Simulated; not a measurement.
## Sb5O: competing structures

Theory: DFT PBE, scalar-relativistic, plane waves, PAW. All cells share a 420 eV cutoff and Γ-centred k meshes spaced at most about 0.3 Å⁻¹ (about 0.25 or finer for metals, 2π included). No spin polarisation.

Formation energies are uncorrected and refer to the elements' standard structures at the same level (O₂ as a molecule).

All energies are static (0 K, no zero-point motion). Larger cells and other orderings weren't all tried, so the list isn't exhaustive. The k mesh leaves some 4 meV/atom of noise in the energy of each metallic cell. Spin–orbit coupling, which can matter for Sb, is left out.

Invented guesses were relaxed alike, and ends that match in structure were merged. ΔE counts from the first row. Coordination counts Sb atoms around O (those within 1.25 times the shortest such distance or 1.15 times the sum of covalent radii; a plus sign parts nearer from farther groups; the shortest distance is added where it is long for a bond). The ends were matched against large subsets of the Crystallography Open Database and the Materials Project, so a missing match doesn't prove that a structure is unreported.

```
#         reached from  type and space group  atoms  Å³/atom       coordination  ΔE (meV/atom)  gap on mesh (eV)  in databases
1          random cell      I4/mmm (No. 139)      6     31.3                O 2              0              0.00      no match
2   MgPt5 type (P-62m)       P-62m (No. 189)      6     24.9     O 6 from 2.6 Å              5              0.00      no match
3          random cell      P6/mmm (No. 191)      6     39.4                O 2             94              0.00      no match
4  GdCo5 type (P6/mmm)      P6/mmm (No. 191)      6     28.2  O 6+12 from 3.4 Å            543              0.00      no match
5   CaAu5 type (F-43m)       F-43m (No. 216)      6     26.7    O 16 from 3.6 Å            589              0.00      no match
6          random cell      P4/mmm (No. 123)      6     46.2   O 8+8 from 4.2 Å           1336              0.00      no match
```

The first two are tied within the noise. The first: Space group I4/mmm (No. 139), tetragonal, a = 9.536 Å, c = 4.128 Å. Sb on a site of symmetry 4/mmm is surrounded by 2 O at 2.06 Å and 4 Sb at 3.09 Å; Sb on a site of symmetry m2m has 5 Sb at 3.09–3.14 Å, 1 Sb at 3.35 Å and 2 O at 3.72 Å; O is surrounded by 2 Sb at 2.06 Å and 8 Sb at 3.72 Å. Its energy over the elements is +0.08 eV/atom. It can't be a ground state, since the elements alone are lower. An observed structure of this formula, if there is one, may be missing.

```yaml
crystal:
  lattice:
    - [-4.76808, 4.76808, 2.06383]
    - [4.76808, -4.76808, 2.06383]
    - [4.76808, 4.76808, -2.06383]
  atoms:
    - { symbol: Sb, position: [0.50000, 0.50000, 0.00000] }
    - { symbol: Sb, position: [0.50000, 0.82420, 0.32421] }
    - { symbol: Sb, position: [0.50000, 0.17580, 0.67580] }
    - { symbol: Sb, position: [0.82420, 0.50000, 0.32421] }
    - { symbol: Sb, position: [0.17580, 0.50000, 0.67580] }
    - { symbol: O, position: [0.00000, 0.00000, 0.00000] }
```

The second: Space group P-62m (No. 189), hexagonal, a = 6.663 Å, c = 3.883 Å. Around Sb on a site of symmetry m2m lie 2 O at 2.64 Å and 6 Sb at 3.09–3.14 Å; Sb on a site of symmetry -6 is surrounded by 6 Sb at 3.14 Å; O is surrounded by 6 Sb at 2.64 Å. Counting Sb atoms around O, the first has O 2 and the second has O 6 from 2.6 Å. Cells relaxed within their symmetry can be saddle points.

```
Sb O
1.0
     6.66285    0.00000    0.00000
    -3.33142    5.77020    0.00000
     0.00000    0.00000    3.88268
Sb O
5 1
Direct
  0.73237 0.00000 0.50000
  0.66667 0.33333 0.00000
  0.26763 0.26763 0.50000
  0.00000 0.73237 0.50000
  0.33333 0.66667 0.00000
  0.00000 0.00000 0.00000
```
